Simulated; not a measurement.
Two states of NiCl₂

```
Ni Cl
1.0
     5.55920    0.00000    0.00000
     0.00000    5.55920    0.00000
     0.00000    0.00000    3.65435
Ni Cl
2 4
Cartesian
  0.0000 0.0000 0.0000
  2.7796 2.7796 1.8272
  1.6900 1.6900 0.0000
  3.8692 3.8692 0.0000
  4.4696 1.0896 1.8272
  1.0896 4.4696 1.8272
```

Level: PBE, with U_eff = 4.06 eV on Ni d (all-electron-ortho-atomic projectors); 420 eV; 4×4×7 Γ-centred mesh; fermi-dirac occupations (width 0.0187 eV); the program, fixed geometry.

State A: Ni1 up, Ni2 up (collinear spin). State B: Ni1 up, Ni2 down (collinear spin).

Q: Compare the two self-consistent states.

A: State B is lower by 23.9 meV an atom at zero smearing.

```json
{"state": "A", "free energy (meV/atom)": "23.9", "largest moment in a small sphere (μB)": "1.64", "net moment (μB/cell)": "4.00", "gap on mesh (eV)": "1.50", "pressure (GPa)": "4.2", "largest force (eV/Å)": "0.04"}
{"state": "B", "free energy (meV/atom)": "0.0", "largest moment in a small sphere (μB)": "1.58", "net moment (μB/cell)": "0.00", "gap on mesh (eV)": "1.94", "pressure (GPa)": "3.5", "largest force (eV/Å)": "0.04"}
```

Origin: a known structure type with other elements, at an estimated volume, so it need not be a known compound. Caveats: gaps of Fe, Co and Ni magnets come out low on these datasets; an odd or shifted mesh can miss the band edges, so this level's true gap may be smaller.

Time and hardware: of two timed runs behind this (inputs of 6 atoms), the shorter took 52 s of wall time and the longer 70 s, on one thread (processor not recorded). The program was a development build.
